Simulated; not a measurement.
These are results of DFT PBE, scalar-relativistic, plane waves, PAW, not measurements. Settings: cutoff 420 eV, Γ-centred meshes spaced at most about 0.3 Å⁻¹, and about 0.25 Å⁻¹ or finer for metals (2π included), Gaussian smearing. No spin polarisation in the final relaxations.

These are static total energies at zero pressure. All come from trial cells, and lower structures may exist.

Question: Which of these relaxed structures of MgZn2Te3 is the lowest in energy?
A.

```
Mg Zn Te
1.0
     4.43952    0.00000    0.00000
    -2.21976    3.84474    0.00000
     0.00000    0.00000   10.94055
Mg Zn Te
1 2 3
Direct
  0.00000 0.00000 0.00129
  0.33333 0.66667 0.66127
  0.66667 0.33333 0.33880
  0.33333 0.66667 0.90613
  0.66667 0.33333 0.58322
  0.00000 0.00000 0.25930
```

B.

```
Mg Zn Te
1.0
     4.12090    0.00000    0.00000
    -2.06045    3.56881    0.00000
     0.00000    0.00000   10.19534
Mg Zn Te
1 2 3
Direct
  0.00000 0.00000 0.00000
  0.33333 0.66667 0.33651
  0.66667 0.33333 0.66349
  0.00000 0.00000 0.50000
  0.33333 0.66667 0.82498
  0.66667 0.33333 0.17502
```

Answer: A. It has Mg and Zn ordered on zinc blende sites, space group P3m1 (No. 156); the next, B, with Mg and Zn ordered on rock salt sites, space group P-3m1 (No. 164), lies 232 meV/atom higher. Counting Te atoms around Mg and Zn (those within 1.25 times the shortest such distance or 1.15 times the sum of covalent radii, 1.27 where that leaves under three), the lowest has Mg 4, Zn 4 and the next has Mg 6, Zn 6.

Spin–orbit coupling, which can matter for Te, is left out. Cells relaxed within their symmetry can be saddle points. Some candidate types were left out of the draw beforehand, so a known form may be missing.

Time and hardware: of two of the runs behind this (PBE cell relaxation; inputs of 6 atoms), the shorter took 2.7 min of wall time and the longer 7.6 min, on one thread of Intel Xeon at 2.5 GHz (Skylake/Cascade Lake). Launch command: `dft run input.yaml --threads 1 --pin off --max-ram 2560MiB --backend cpu --events-out ev --progress --plain --runs-dir out`. The hosts were shared, and the program was a development build.
